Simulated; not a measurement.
**W, omega (AlB2-type): geometry optimisation**

Computed with DFT, r2SCAN, plane waves (500 eV) with PAW, scalar-relativistic. (PAW data from PBE, frozen cores regenerated.)

k-point mesh 8×8×11, Fermi-Dirac smearing 0.1 eV, no spin polarisation. Cell and atoms relax.

Starting structure:

```yaml
crystal:
  lattice:
    - [4.4740055658, 0.0, 0.0]
    - [-2.2370027829, 3.8746024767, 0.0]
    - [0.0, 0.0, 2.7425654118]
  atoms:
    - { symbol: W, position: [0.0, 0.0, 0.0] }
    - { symbol: W, position: [0.3333333333, 0.6666666667, 0.5] }
    - { symbol: W, position: [0.6666666667, 0.3333333333, 0.5] }
hamiltonian:
  xc: r2scan
  pseudopotentials:
    kind: paw
    paw:
      W: "pseudopotentials/W.paw"
basis:
  ecutwfc: 500
  fft_grid_basis: typed
kpoints:
  mp_grid: { grid: [8, 8, 11], shift: [0, 0, 0] }
magnetization:
  spin_polarized: false
scf:
  occupations: { method: fermi_dirac, width: 0.1 }
relax:
  max_steps: 60
  f_tol: 0.01
  cell: {}
output:
  write_density: true
  write_potential: true
  elf: true
  volumetric_format: npy
```

Problem. What cell does the relaxation end in?

Solution. P6/mmm with a = 4.666 Å, c = 2.592 Å (c/a = 0.556); 16.29 Å³ per atom against 15.85 at the start (2.8 %).

Problem. How much energy does the relaxation gain?

Solution. 168.5 meV per atom.

Path of the relaxation (the plane waves are chosen anew near the end, which can shift the energy a little):

```csv
step,E − E(final) (meV/atom),V (Å³/atom),P (GPa),max force (eV/Å)
0,168.52,15.847,8.96,0.000
1,6.43,16.613,-5.52,0.000
2,0.64,16.321,-0.49,0.000
3,0.39,16.282,0.12,0.000
4,0.37,16.289,0.00,0.000
5,0.00,16.289,0.01,0.000
```

Run time: the r2SCAN relaxation behind this (3 atoms in its input) needed 97 s on one thread of Intel Xeon Platinum 8259CL (Skylake/Cascade Lake). Command: `dft run input.yaml --threads 1 --pin off --max-ram 3584MiB --backend cpu --events-out ev --progress --plain --runs-dir out`. The host was shared with other jobs. The program was a development build.
